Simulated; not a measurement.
# TaNbZn₂: rattling a relaxed structure

The structure comes from a generated guess, relaxed at this level; another structure or a mixture of phases may lie lower.

Computed with DFT PBE, scalar-relativistic, plane waves, PAW. Plane waves to 420 eV, a k mesh through Γ of 12×12×12 on the computed 4-atom cell and Gaussian smearing (0.10 eV); no spin polarisation.

The cell below (4 atoms, space group P4/mmm (No. 123)) is relaxed within its symmetry.

```xyz
4
Lattice="4.0182 0.0000 0.0000 0.0000 4.0182 0.0000 0.0000 0.0000 3.9939" Properties=species:S:1:pos:R:3 pbc="T T T"
Ta    0.0000    0.0000    0.0000
Nb    2.0091    2.0091    0.0000
Zn    0.0000    2.0091    1.9969
Zn    2.0091    0.0000    1.9969
```

For the test a repeat of it with 8 atoms (edges 3.99, 4.02, 8.04 Å) was strained at random (σ = 1.5 % a component), the atoms were moved at random (σ = 0.15 Å), and all was relaxed again on a coarse 6×6×4 mesh (in the run’s order of axes) with 0.20 eV smearing, with no symmetry imposed.

Spin–orbit coupling, which can matter for Ta, is left out.

Task: Is the structure stable against such a distortion?

Result: It returns, within 1 meV/atom of the unmoved cell on that mesh and with the same symmetry when read at 0.1 Å (Pmmm at 0.01 Å, so small strains and shifts remain). No instability shows in this cell; modes of other wave vectors, which need another repeat, aren't tested.

Wall-clock times, where recorded: PBE single point (8 atoms), 17 s; PBE cell relaxation (2 runs, 4 to 8 atoms), 96 s to 5.2 min each. They ran on one thread of Arm Neoverse V2. Launch command: `dft run input.yaml --threads 1 --pin off --max-ram 2560MiB --backend cpu --events-out ev --progress --plain --runs-dir out`. The times give a sense of scale, and aren't a controlled comparison. The hosts were shared, and the program was a development build.
